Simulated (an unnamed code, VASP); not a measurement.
## Two plane-wave programs on WS2

File INCAR:

```
SYSTEM = WS2
PREC     = Accurate       ! precision mode
ENCUT    = 520            ! plane-wave cutoff, eV
EDIFF    = 1E-7           ! SCF threshold, eV
ISMEAR   = 0              ! smearing method
SIGMA    = 0.1            ! smearing width, eV
LREAL    = .FALSE.        ! projectors in reciprocal space
LASPH    = .TRUE.         ! aspherical terms in the spheres
NELM     = 100            ! most SCF steps
ALGO     = Fast           ! electronic algorithm
ISIF     = 2              ! what is computed and relaxed
LWAVE    = .FALSE.        ! write WAVECAR
LCHARG   = .TRUE.         ! write CHGCAR
LDIPOL   = .TRUE.       
IDIPOL   = 3            
DIPOL    = 0.5 0.5 0.500
GGA      = PE             ! functional
IVDW     = 12             ! dispersion correction
LELF     = .TRUE.         ! ELF
LVHAR    = .TRUE.       
LVACPOTAV= .TRUE.       
NBANDS   = 20             ! bands
```

KPOINTS

```
Automatic mesh
0
G
  6 6 1
  0 0 0
```

Contents of POSCAR:

```
WS2
1.0
    3.6158755200      0.0000000000      0.0000000000
   -1.8079377600      3.1314400572      0.0000000000
    0.0000000000      0.0000000000     32.0000000000
W S
1 2
Direct
    0.0000000000      0.0000000000      0.5000000000
    0.3333333333      0.6666666667      0.5479194503
    0.6666666667      0.3333333333      0.4520805497
```

Input for the unnamed code:

```yaml
crystal:
  lattice:
    - [3.61587552, 0.0, 0.0]
    - [-1.80793776, 3.1314400572, 0.0]
    - [0.0, 0.0, 32.0]
  atoms:
    - { symbol: W, position: [0.0, 0.0, 0.5] }
    - { symbol: S, position: [0.3333333333, 0.6666666667, 0.5479194503] }
    - { symbol: S, position: [0.6666666667, 0.3333333333, 0.4520805497] }
  periodic: [true, true, false]
basis:
  ecutwfc: 420
kpoints:
  mp_grid: { grid: [6, 6, 1] }
hamiltonian:
  xc: pbe
  dispersion: d3bj
scf:
  occupations: { method: gaussian, width: 0.1 }
output:
  forces: true
  stress: true
  eigenvalues: true
```

The cell was built by a generator and needn't be a form met in nature.

Alike in both runs: task single point; functional PBE; dispersion D3(BJ); k mesh 6 × 6 × 1; occupations gaussian, width 0.1 eV; no spin polarisation.

```csv
,VASP,unnamed code
version,VASP 6.6.1,unnamed code
potentials or method,"VASP PAW PBE potentials, release 64 (W_sv, S)","scalar-relativistic, plane waves, PAW"
plane-wave cutoff (eV),520,420
valence electrons in the cell,26,26
```

VASP gave:

| Item | Value |
| --- | --- |
| gap on the k mesh at the Fermi level (eV) | none |
| rms of the force components (eV/Å) | 0.880 |
| work function, face that differs most (eV) | 5.28 |

Problem. What did the unnamed code give for the same quantities?

Solution. gap on the k mesh at the Fermi level (eV): none; rms of the force components (eV/Å): 0.881; work function, face that differs most (eV): 5.30.

Atom by atom the forces differ by 0.002 eV/Å (rms over components). A gap of «none» marks a metal or a gap that the smearing closes. The functional is the same, so the differences come from potentials, cutoffs and numerics. The unnamed code warned: «dispersion_switch_in_reach».

The runs have no spin-orbit coupling, so splittings on W are missing.
